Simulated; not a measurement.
**4 guesses for Mg4S and where they end**

All numbers below come from DFT PBE, scalar-relativistic, plane waves, PAW. All cells share a 420 eV cutoff and Γ-centred k meshes spaced about 0.3 Å⁻¹ or finer (0.25 for metals, 2π included). No spin polarisation in the final relaxations.

Each guess was relaxed in cell and atoms at zero pressure, within the symmetry of its start. These are static total energies at zero pressure. Coordination counts Mg atoms around S (those within 1.25 times the shortest such distance or 1.15 times the sum of covalent radii).

| guess | made from | start group | V start (Å³/atom) | end group | V end (Å³/atom) | coordination at the end | gap on mesh (eV) | E over the lowest end (meV/atom) |
| --- | --- | --- | --- | --- | --- | --- | --- | --- |
| 1 | Ti4Pd type | I4/mmm | 21.4 | I4/mmm | 21.3 | S 8 | 0 | 148 |
| 2 | a cell proposed by chemical analogy | P-3m1 | 18.8 | ? | ? | ? | ? | ? |
| 3 | a cell proposed by chemical analogy | P-3m1 | 18.8 | P-3m1 | 22.5 | S 6 | 0 | 0 |
| 4 | random cell | P4/nmm | 17.6 | P4/mmm | 22.3 | S 6 | 0 | 78 |

Guess 2 as it starts:

```
Mg S
1.0
     3.40000    0.00000    0.00000
    -1.70000    2.94449    0.00000
     0.00000    0.00000    9.40000
Mg S
4 1
Cartesian
  0.0000 1.9630 1.4100
  1.7000 0.9815 7.9900
  1.7000 0.9815 3.5720
  0.0000 1.9630 5.8280
  0.0000 0.0000 0.0000
```

**Question.** Predict the end of this guess and its energy over the lowest end.

**Answer.** It ends in space group P-3m1 (No. 164), with a = 3.500 Å, c = 10.604 Å, 22.5 Å³/atom and no gap; its coordination is S 6. It lies 38 meV/atom over the lowest end, above guess 3 and below guess 4. Counting Mg atoms around S, this end and the lowest (guess 3) both have S 6.

```cif
data_structure
_symmetry_space_group_name_H-M 'P-3m1'
_symmetry_Int_Tables_number 164
_cell_length_a 3.5002
_cell_length_b 3.5002
_cell_length_c 10.6036
_cell_angle_alpha 90.000
_cell_angle_beta 90.000
_cell_angle_gamma 120.000
_cell_volume 112.50
loop_
_atom_site_label
_atom_site_type_symbol
_atom_site_symmetry_multiplicity
_atom_site_Wyckoff_symbol
_atom_site_fract_x
_atom_site_fract_y
_atom_site_fract_z
_atom_site_occupancy
Mg1 Mg 2 d 0.33333 0.66667 0.14729 1
Mg2 Mg 2 d 0.66667 0.33333 0.38348 1
S1 S 1 a 0.00000 0.00000 0.00000 1
```

Formation energies are uncorrected and refer to the elements' standard structures at the same level.

**Question.** Is the lowest end bound against the elements?

**Answer.** Yes: its formation energy is −0.46 eV/atom. Whether it is stable depends on the other phases of the system, which aren't compared here.

The reference form of S is held partly by dispersion forces, which this level lacks. Cells relaxed within their symmetry can be saddle points. A lower structure may well exist outside this small set. Some types were kept out of the candidates beforehand, so the set may lack a known form.

Time and hardware: 8 of the runs behind this (PBE cell relaxation; inputs of 5 to 10 atoms) took 17 s to 5.8 min of wall time each (median 77 s), on one thread of AMD EPYC (Zen 3). Launch command: `dft run input.yaml --threads 1 --pin off --max-ram 2560MiB --backend cpu --events-out ev --progress --plain --runs-dir out`. The hosts were shared, so the times are rough. The program was a development build.
